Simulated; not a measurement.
Kick test of a cell of Si3GeO8

The cell was found from a structure generator's guess, not taken from experiment.

The calculation used an electronic-structure code, DFT PBE, scalar-relativistic, plane waves, PAW. Plane waves to 420 eV, a k mesh through Γ of 4×4×4 on the computed 12-atom cell and Gaussian smearing (0.02 eV); no spin polarisation.

The cell below (12 atoms, space group P-4m2 (No. 115)) is relaxed within its symmetry.

```cif
data_structure
_symmetry_space_group_name_H-M 'P 1'
_symmetry_Int_Tables_number 1
_cell_length_a 5.3609
_cell_length_b 5.3609
_cell_length_c 7.6176
_cell_angle_alpha 90.000
_cell_angle_beta 90.000
_cell_angle_gamma 90.000
_cell_volume 218.93
loop_
_atom_site_label
_atom_site_type_symbol
_atom_site_fract_x
_atom_site_fract_y
_atom_site_fract_z
_atom_site_occupancy
Si1 Si 0.00000 0.00000 0.00000 1
Si2 Si 0.50000 0.00000 0.23953 1
Si3 Si 0.00000 0.50000 0.76047 1
Ge1 Ge 0.50000 0.50000 0.50000 1
O1 O 0.74946 0.00000 0.11922 1
O2 O 0.24325 0.50000 0.63636 1
O3 O 0.50000 0.24325 0.36364 1
O4 O 0.00000 0.74946 0.88078 1
O5 O 0.50000 0.75675 0.36364 1
O6 O 0.00000 0.25054 0.88078 1
O7 O 0.25054 0.00000 0.11922 1
O8 O 0.75675 0.50000 0.63636 1
```

For the test it was strained at random (σ = 1.5 % a component), the atoms were moved at random (σ = 0.15 Å), and all was relaxed again on a coarse 4×4×2 mesh (in the run’s order of axes) with 0.10 eV smearing, with no symmetry imposed.

Q: Is the structure stable against such a distortion?

A: It doesn't return. The energy falls by 41 meV/atom on that mesh, the volume changes by -14.0 %, and the end has space group P-4 (No. 81) at a loose tolerance. Relaxed again on a 6×6×4 mesh with 0.02 eV smearing, the new structure lies 41 meV/atom below the first (mesh in the axes of the run's cell; the cell below is made exact in the group named). Space group P-4 (No. 81), tetragonal, a = 5.016 Å, c = 7.474 Å. Si on a site of symmetry -4 has 4 O at 1.63 Å; Si on a site of symmetry 2 is surrounded by 4 O at 1.63 Å; Ge has 4 O at 1.75 Å; around O on its first site lie 2 Si at 1.63 Å; 1 more site not described.

```cif
data_structure
_symmetry_space_group_name_H-M 'P 1'
_symmetry_Int_Tables_number 1
_cell_length_a 5.0157
_cell_length_b 5.0157
_cell_length_c 7.4737
_cell_angle_alpha 90.000
_cell_angle_beta 90.000
_cell_angle_gamma 90.000
_cell_volume 188.02
loop_
_atom_site_label
_atom_site_type_symbol
_atom_site_fract_x
_atom_site_fract_y
_atom_site_fract_z
_atom_site_occupancy
Si1 Si 0.00000 0.00000 0.50000 1
Si2 Si 0.50000 0.00000 0.74230 1
Si3 Si 0.00000 0.50000 0.25770 1
Ge1 Ge 0.50000 0.50000 0.00000 1
O1 O 0.74913 0.89618 0.62046 1
O2 O 0.24106 0.38038 0.13490 1
O3 O 0.61962 0.24106 0.86510 1
O4 O 0.10382 0.74913 0.37954 1
O5 O 0.38038 0.75894 0.86510 1
O6 O 0.89618 0.25087 0.37954 1
O7 O 0.25087 0.10382 0.62046 1
O8 O 0.75894 0.61962 0.13490 1
```

Wall-clock times with 12 atoms in the input, where recorded: PBE single point, 4.2 s; PBE cell relaxation (3 runs), 29 s to 2.7 min each. They ran on one thread of AMD EPYC 9R45 (Zen 5). Launch command: `dft run input.yaml --threads 1 --pin off --max-ram 2560MiB --backend cpu --events-out ev --progress --plain --runs-dir out`. Each time covers all that its run computed. The hosts were shared, and the program was a development build.
